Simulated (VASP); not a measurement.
MoSe2 in VASP: the effect of exact exchange

The system is MoSe2.

```
Mo Se
1.0
     0.00000    3.15174    3.15174
     3.15174    0.00000    3.15174
     3.15174    3.15174    0.00000
Mo Se
1 2
Cartesian
  0.0000 0.0000 0.0000
  1.5759 1.5759 1.5759
  4.7276 4.7276 4.7276
```

Measurements of this composition are mostly on another form, of space group No. 194.

Alike in all runs:

```yaml
Program: VASP 6.6.1
Task: single point
Functional: HSE(alpha, omega)
Potentials_or_basis: VASP PAW PBE potentials, release 64 (Mo_sv, Se)
Cutoff: 520 eV
k_mesh: 4 × 4 × 4
Occupations: fermi-dirac, width 0.05 eV
Spin: no spin polarisation
```

Task: One run gave: pressure -9.5 GPa. Which exact exchange did it use?
A. 0.05
B. 0.1
C. 0.15
D. 0.2
E. 0.25

Result: E.

```tsv
exact exchange	pressure (GPa)
0.05	-6.1
0.1	-7.0
0.15	-7.9
0.2	-8.7
0.25	-9.5
```

Caveats: all runs use coarse meshes; the PAW data sets were made with another functional, which shifts forces and pressure a little.

Timing: 5 timed runs behind this (HSE(alpha single point; inputs of 3 atoms) took 6.4 to 8.2 min of wall time each (median 6.9 min), on one MPI rank of Intel Xeon Platinum 8488C (Sapphire Rapids). Launch command: `mpirun -np 1 vasp_std > vasp.out`. The hosts were shared with other jobs.
